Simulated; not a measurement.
# Relaxing an invented Nb₃WC₄ structure

The calculation used an electronic-structure code, DFT PBE, scalar-relativistic, plane waves, PAW. Cutoff 420 eV, Gaussian smearing, Γ-centred meshes. Cell and atoms relax first on a coarse mesh, the cell is then made exact in the group found at 0.06 to 0.08 Å, and last on a converged mesh; the steps can't lower the symmetry of their start. No spin polarisation.

This trial cell of Nb₃WC₄ was written down by chemical analogy (R-3m, No. 166). Its size is a guess.

```cif
data_structure
_symmetry_space_group_name_H-M 'P 1'
_symmetry_Int_Tables_number 1
_cell_length_a 10.8871
_cell_length_b 10.8871
_cell_length_c 10.8871
_cell_angle_alpha 17.345
_cell_angle_beta 17.345
_cell_angle_gamma 17.345
_cell_volume 100.08
loop_
_atom_site_label
_atom_site_type_symbol
_atom_site_fract_x
_atom_site_fract_y
_atom_site_fract_z
_atom_site_occupancy
Nb1 Nb 0.25000 0.25000 0.25000 1
Nb2 Nb 0.75000 0.75000 0.75000 1
Nb3 Nb 0.50000 0.50000 0.50000 1
W1 W 0.00000 0.00000 0.00000 1
C1 C 0.62500 0.62500 0.62500 1
C2 C 0.87500 0.87500 0.87500 1
C3 C 0.37500 0.37500 0.37500 1
C4 C 0.12500 0.12500 0.12500 1
```

Formation energies are uncorrected and refer to the elements' standard structures at the same level.

Q: Describe the relaxed structure.

A: The symmetry stays R-3m (No. 166). The volume per atom shrinks by 11.6 %, from 12.5 to 11.1 Å³. The shortest distance goes from 2.32 Å (Nb–C and W–C) to 2.19 Å (W–C). Conventional cell: a = 3.152 Å, c = 30.842 Å. Nb on a site of symmetry 3m is surrounded by 6 C at 2.23–2.25 Å and 3 W at 3.13 Å; around Nb on a site of symmetry -3m lie 6 C at 2.24 Å; W is surrounded by 6 C at 2.19 Å and 6 Nb at 3.13 Å; around C on its first site lie 3 W at 2.19 Å and 3 Nb at 2.25 Å; C on its second site has 6 Nb at 2.23–2.24 Å.

```
Nb W C
1.0
     1.57607    0.90995   10.28077
    -1.57607    0.90995   10.28077
     0.00000   -1.81989   10.28077
Nb W C
3 1 4
Cartesian
  0.0000 0.0000 7.7346
  0.0000 0.0000 23.1077
  0.0000 0.0000 15.4211
  0.0000 0.0000 0.0000
  0.0000 0.0000 19.3363
  0.0000 0.0000 27.0075
  0.0000 0.0000 11.5060
  0.0000 0.0000 3.8348
```

Q: How does it come out in energy, and is it a metal?

A: The energy over the elements is −0.35 eV/atom and the gap on the 12×12×12 mesh of the 8-atom cell is 0 eV (a metal).

The last run used Gaussian smearing of 0.10 eV. Spin–orbit coupling, which can matter for W, is left out. The reference form of C is held partly by dispersion forces, which this level lacks. A structure relaxed within its symmetry needn't be a true minimum. Another cell of the same search, in P6_3/mmc, lies 18 meV/atom lower, so this cell isn't the stable form at this level.

Wall times, where recorded: PBE single point (8 atoms), 25 s; PBE cell relaxation (3 runs, 8 to 16 atoms), 37 s to 3.5 min each. They ran on one thread of Arm Neoverse V2. Launch command: `dft run input.yaml --threads 1 --pin off --max-ram 2560MiB --backend cpu --events-out ev --progress --plain --runs-dir out`. This isn't a like-for-like benchmark. The hosts were shared, so the times are rough. The program was a development build.
